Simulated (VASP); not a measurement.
**HfS2 (strained 1T (CdI2) bulk), PBE single-point calculation: the unnamed code's output and VASP's**

```cif
data_structure
_symmetry_space_group_name_H-M 'P 1'
_symmetry_Int_Tables_number 1
_cell_length_a 3.5940
_cell_length_b 3.5940
_cell_length_c 5.8196
_cell_angle_alpha 90.000
_cell_angle_beta 90.000
_cell_angle_gamma 120.000
_cell_volume 65.10
loop_
_atom_site_label
_atom_site_type_symbol
_atom_site_fract_x
_atom_site_fract_y
_atom_site_fract_z
_atom_site_occupancy
Hf1 Hf 0.00000 0.00000 0.00000 1
S1 S 0.33333 0.66667 0.24941 1
S2 S 0.66667 0.33333 0.75059 1
```

The unnamed code printed

```
SCF 1 converged in 7 iterations: F = -17530.142057 eV  dr2 = 7.82e-8
  greatest PAW one-centre occupation: 0.999 electrons in one spin orbital (limit 2), on the Hf atom at site 0 (counted from 0), in its partial waves of l = 0
NSCF: frozen V_eff on 9 k-points
SCF converged after 7 iterations
Free energy (F): -17530.142057 eV
Harris-Foulkes:  -17530.142057 eV  (|F-HF|=2.73e-8)
Internal energy: -17530.142057 eV  (E = F + TS)
E sigma→0 (E₀):  -17530.142057 eV
Fermi energy:    10.009362 eV
--- Per-component energies (eV) ---
  E_band       = -191.869926
  E_kinetic    = 635.846883
  E_local      = -8090.572980  (includes V_loc(G=0)·N_el)
  E_nonlocal   = -1186.679036
  E_hartree    = 3738.230934
  E_xc         = -494.663252
  E_vxc        = -441.554568  (∫ρ·V_xc dr)
  E_paw        = -8127.667119  (= ΣΔE_a)
  E_vpaw       = 1414.643273  (= ΣTr[D̂ρ^β])
  E_aug_tail   = 0.000002  (compensation charges beyond the density's cutoff)
  E_ewald      = -4004.637489
  E_smearing   = -0.000000  (= −TS)
  E_closure    = 0.000000  (closes the sum)
  Σ components = -17530.142057   (vs F -17530.142057, Δ=0.00e0)
--- Forces (eV/Å), atoms counted from 1 ---
  atom   1  Hf     0.00000000    -0.00000000     0.00000000
  atom   2  S      0.00000000    -0.00000000     0.13697457
  atom   3  S     -0.00000000     0.00000000    -0.13697457
  max |Σ_I F_I| component: 1.85e-17 eV/Å
--- Stress (GPa, compression-positive) ---
        3.741155      -0.000000       0.000000
       -0.000000       3.741155       0.000000
        0.000000       0.000000       3.419283
  P = ⅓ Tr σ = 3.6339 GPa (36.339 kbar)
--- Band table (eV; the first three rows and the last of 69) ---
  k-point 0: bands = ["-52.4647", "-21.1647", "-21.0456", "-21.0456", "-3.7608", "-2.6162", "-2.4203", "-2.4021", "-2.4021", "-2.3910", "-2.3910", "-2.3801", "-1.7473", "4.5384", "6.6853", "6.6853", "9.4419", "9.4419", "9.5419", "11.4672", "11.4672", "12.0262", "14.8515"]
  k-point 1: bands = ["-52.4647", "-21.1648", "-21.0456", "-21.0456", "-3.6425", "-2.6634", "-2.4203", "-2.4021", "-2.4021", "-2.3910", "-2.3910", "-2.3801", "-1.9173", "5.0346", "6.7087", "6.7087", "8.5951", "9.3620", "9.3620", "11.4422", "11.4422", "12.2617", "15.0867"]
  k-point 2: bands = ["-52.4647", "-21.1650", "-21.0456", "-21.0456", "-3.4829", "-2.7575", "-2.4204", "-2.4021", "-2.4021", "-2.3910", "-2.3910", "-2.3801", "-2.0752", "5.7946", "6.7329", "6.7329", "7.5331", "9.2839", "9.2839", "11.4169", "11.4169", "12.3609", "15.3485"]
  k-point 68: bands = ["-52.4562", "-21.1959", "-21.1959", "-21.1158", "-2.5310", "-2.5310", "-2.4088", "-2.4069", "-2.3996", "-2.3996", "-2.3850", "-1.9605", "-1.9605", "5.6658", "5.6658", "5.7237", "7.1742", "7.6163", "7.6163", "12.3289", "12.7970", "12.7970", "15.8548"]
```

Each program uses its own PAW datasets. VASP's cell holds 22 valence electrons and the unnamed code's 38. The unnamed code's stress includes a Pulay correction; VASP's doesn't.

Q: What does VASP give for the same cell and level of theory?

A: gap between bands v and c 0.93 eV; least direct gap 1.86 eV; pressure 3.1 GPa; largest force 0.07 eV/Å.

From OUTCAR

```
k-points           NKPTS =     69   k-points in BZ     NKDIM =     69   number of bands    NBANDS=     18

   NELECT =      22.0000    total number of electrons

   dimension x,y,z NGX =    28 NGY =   28 NGZ =   48
   dimension x,y,z NGXF=    56 NGYF=   56 NGZF=   96

  energy-cutoff  :      520.00
  volume of cell :       65.10
      direct lattice vectors                 reciprocal lattice vectors
     3.593992999 -0.000000000  0.000000000     0.278242056  0.160643126  0.000000000
    -1.796996499  3.112489238  0.000000000     0.000000000  0.321286251  0.000000000
     0.000000000  0.000000000  5.819574569     0.000000000  0.000000000  0.171833867

 k-points in reciprocal lattice and weights: KPOINTS created by Atomic Simulation Env
   0.00000000  0.00000000  0.00000000       0.002
   0.08333333  0.00000000  0.00000000       0.010
   0.16666667  0.00000000  0.00000000       0.010
   0.25000000  0.00000000  0.00000000       0.010
   0.33333333  0.00000000  0.00000000       0.010
   0.41666667  0.00000000  0.00000000       0.010
   0.50000000  0.00000000  0.00000000       0.005
   0.08333333  0.08333333  0.00000000       0.010
   ...

 E-fermi :   4.0740

 k-point     1 :       0.0000    0.0000    0.0000
  band No.  band energies     occupation
      1     -27.1364      2.00000
      2     -27.0171      2.00000
      3     -27.0171      2.00000
      4      -9.6589      2.00000
      5      -7.8658      2.00000
      6      -1.3768      2.00000
      7       0.7859      2.00000
      8       0.7859      2.00000
      9       3.5088      2.00000
     10       3.5088      2.00000
     11       3.6034      2.00000
     12       5.5582      0.00000
     13       5.5582      0.00000
     14       6.1085      0.00000
     15       8.9470      0.00000
     16       8.9470      0.00000
     17       9.2320      0.00000
     18       9.3406      0.00000

 k-point     2 :       0.0833    0.0000    0.0000
  band No.  band energies     occupation
      1     -27.1336      2.00000
      2     -27.0318      2.00000
      3     -27.0204      2.00000
      4      -9.5744      2.00000
      5      -7.8795      2.00000
      6      -1.2717      2.00000
      7       0.6812      2.00000
      8       0.8297      2.00000
      9       2.9623      2.00000
     10       3.2935      2.00000
     11       3.6109      2.00000
     12       5.5817      0.00000
     13       5.8118      0.00000
     14       6.2358      0.00000
     15       8.6411      0.00000
     16       8.9380      0.00000
     17       9.5954      0.00000
     18      10.0436      0.00000

 k-point     3 :       0.1667    0.0000    0.0000
  band No.  band energies     occupation
      1     -27.1258      2.00000
      2     -27.0717      2.00000
      3     -27.0294      2.00000
      4      -9.3355      2.00000
      5      -7.9164      2.00000
      6      -0.9725      2.00000
      7       0.4679      2.00000
      8       0.9399      2.00000
      9       1.8802      2.00000
     10       2.8791      2.00000
     11       3.4751      2.00000
     12       5.4072      0.00000
     13       6.3186      0.00000
     14       6.5822      0.00000
     15       8.6680      0.00000
     16       9.0006      0.00000
     17      10.4684      0.00000
     18      11.0924      0.00000

 k-point     4 :       0.2500    0.0000    0.0000
  band No.  band energies     occupation
      1     -27.1268      2.00000
      2     -27.1140      2.00000
      3     -27.0416      2.00000
      4      -8.9877      2.00000
      5      -7.9632      2.00000
      6      -0.5614      2.00000
      7       0.2908      2.00000
      8       0.8268      2.00000
      9       1.0562      2.00000
     10       2.5168      2.00000
     11       3.0418      2.00000
     12       5.1383      0.00000
     13       6.8064      0.00000
     14       7.0138      0.00000
     15       9.1534      0.00000
     16       9.2535      0.00000
     17      11.2532      0.00000
     18      11.6613      0.00000

 k-point     5 :       0.3333    0.0000    0.0000
  band No.  band energies     occupation
      1     -27.1793      2.00000
      2     -27.1040      2.00000
      3     -27.0538      2.00000
      4      -8.6187      2.00000
      5      -7.9918      2.00000
      6      -0.5979      2.00000
      7       0.2552      2.00000
      8       0.4775      2.00000
      9       1.1087      2.00000
     10       2.3068      2.00000
     11       2.4158      2.00000
     12       4.9055      0.00000
     13       7.2227      0.00000
     14       7.4737      0.00000
     15       9.6408      0.00000
     16       9.6832      0.00000
     17      11.0210      0.00000
     18      11.5142      0.00000

 ...

  Total        1.2709290      1.2709290      1.1828566     -0.0000000     -0.0000000      0.0000000
  in kB       31.2791943     31.2791943     29.1116192     -0.0000000     -0.0000000      0.0000000
  external PRESSURE =      30.5566692 kB  Pullay stress =       0.0000000 kB

 POSITION                                       TOTAL-FORCE (eV/Angst)
 -----------------------------------------------------------------------------------
      0.00000      0.00000      0.00000         0.000000      0.000000      0.000000
      0.00000      2.07499      1.45147         0.000000      0.000000      0.069918
      1.79700      1.03750      4.36811        -0.000000     -0.000000     -0.069918
 -----------------------------------------------------------------------------------
    total drift:                               -0.000000      0.000000     -0.000000

  FREE ENERGIE OF THE ION-ELECTRON SYSTEM (eV)
  ---------------------------------------------------
  free  energy   TOTEN  =       -22.8675396267 eV

  energy  without entropy=      -22.8675396267  energy(sigma->0) =      -22.86753963
```

Time and hardware: the PBE single point behind this (3 atoms in its input) took 82 s of wall time on one MPI rank of Intel Xeon Platinum 8488C. The command was `mpirun -np 1 vasp_std`. The host was shared, so the time is rough.
